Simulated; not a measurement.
**Rb2S: a single-point run**

Wanted: a converged single-point run for Rb2S, and a check of what comes out. The structure is shown as the input types it.

Program: an electronic-structure code. Level of theory: density functional or hybrid calculation with the settings of its input, plane waves (as first typed). These are calculated values, not measurements.

2 further runs of the same task are left out: 2 that didn't finish.

**1. Starting point**

Symmetry: Fm-3m, No. 225, cubic system. The conventional cell has a = 7.769 Å, b = 7.769 Å, c = 7.769 Å, α = 90.00°, β = 90.00°, γ = 90.00°. S (site symmetry m-3m) is surrounded by 8 Rb at 3.36 Å. Rb (site symmetry -43m) has 4 S at 3.36 Å as nearest neighbours.

Coordinates:

```cif
data_structure
_symmetry_space_group_name_H-M 'P 1'
_symmetry_Int_Tables_number 1
_cell_length_a 5.4935
_cell_length_b 5.4935
_cell_length_c 5.4935
_cell_angle_alpha 60.000
_cell_angle_beta 60.000
_cell_angle_gamma 60.000
_cell_volume 117.23
loop_
_atom_site_label
_atom_site_type_symbol
_atom_site_fract_x
_atom_site_fract_y
_atom_site_fract_z
_atom_site_occupancy
S1 S 0.00000 0.00000 0.00000 1
Rb1 Rb 0.25000 0.25000 0.25000 1
Rb2 Rb 0.75000 0.75000 0.75000 1
```

**2. The run**

Input file input.yaml:

```yaml
crystal:
  lattice:
    - [0.0, 3.8844790087, 3.8844790087]
    - [3.8844790087, 0.0, 3.8844790087]
    - [3.8844790087, 3.8844790087, 0.0]
  atoms:
    - { symbol: S, position: [0.0, 0.0, 0.0] }
    - { symbol: Rb, position: [0.25, 0.25, 0.25] }
    - { symbol: Rb, position: [0.75, 0.75, 0.75] }
kpoints:
  mp_grid: { grid: [4, 4, 4] }
hamiltonian:
  xc: hse06
scf:
  occupations: { method: fixed }
  n_extra_bands: 4
  mixing: { beta: 0.005 }
  max_iter: 61
output:
  forces: true
  stress: true
  eigenvalues: true
```

Launch:

```sh
> dft run input.yaml --threads 4 --pin off --max-ram 3686MiB --backend cpu --events-out ev --progress --plain --runs-dir out
```

Q: Will this input give a usable result? If not, why, and what should change?

The run converged and reported no error, with warnings (stress exchange threshold loose, stress scf threshold loose). Its log warns: «output.stress: scf.convergence.dr2_threshold = 1e-7 eV (the SCF's general default) is looser than the 3e-10 eV advised for a printed stress (1e-10 eV for each atom of the ...»

In the input, scf.mixing.beta is 0.005. The risk: mixing too weak. Here it converged all the same; such a setting changes the road, not the converged state.

To check: delete scf.mixing.beta (the default then holds).

Two timed runs behind this (inputs of 3 atoms) needed 10 s of wall time each, on 4 threads (processor not recorded). For example: HSE06 single point, 10 s. The program was a development build.
